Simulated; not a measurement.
# CrB-type LaSi

Method: PBEsol, scalar-relativistic; no spin polarisation; PAW, 420 eV, Γ-centred 8×8×8 mesh, 0.05 eV Gaussian smearing; PAW files: the program's generated set soft_2.

```
La Si
1.0
     2.24979   -5.58243    0.00000
     2.24979    5.58243    0.00000
     0.00000    0.00000    3.93945
La Si
2 2
Cartesian
  2.2498 -4.0008 0.9849
  2.2498 4.0008 2.9546
  2.2498 -0.7540 0.9849
  2.2498 0.7540 2.9546
```

This is a trial structure; measured cells of the compound in the Crystallography Open Database are in space group Pnma.

The cell has space group Cmcm (read at 0.01 Å). In it the stress is 0.03, 0.00, -0.03, 0.00, 0.00, 0.00 GPa and the largest force component 0.002 eV/Å. Each change below starts from this cell, without further relaxation. Stress is in GPa, positive in compression, in the order xx, yy, zz, yz, xz, xy; energies are counted from the cell above and are free energies with the smearing's entropy, which match forces and stress in a metal.

Question: One atom was moved along a Cartesian axis, and these forces appeared. Which atom, and about how far?
```tsv
atom	Fx (eV/Å)	Fy	Fz
La1	-0.313	0.008	0.000
La2	0.065	0.003	0.000
Si3	0.075	-0.002	0.000
Si4	0.173	-0.010	0.000
```

Answer: Atom 1 (La) is moved by 0.05 Å along x; the energy changes by 7.8 meV per cell.

Question: A single strain component, atoms carried along, gave the stress -0.52, -0.34, -1.21, 0.00, 0.00, 0.00. Which component, and about how large?

Answer: An engineering strain of 1 % in zz; the energy changes by 3.9 meV per cell.

For elements this heavy, spin–orbit coupling would shift levels and gaps; it isn't included here.

Run times: 3 timed runs behind this (PBEsol single point; inputs of 4 atoms) took 7.4 to 28 s of wall time each, on 4 threads (processor not recorded). The program was a development build.
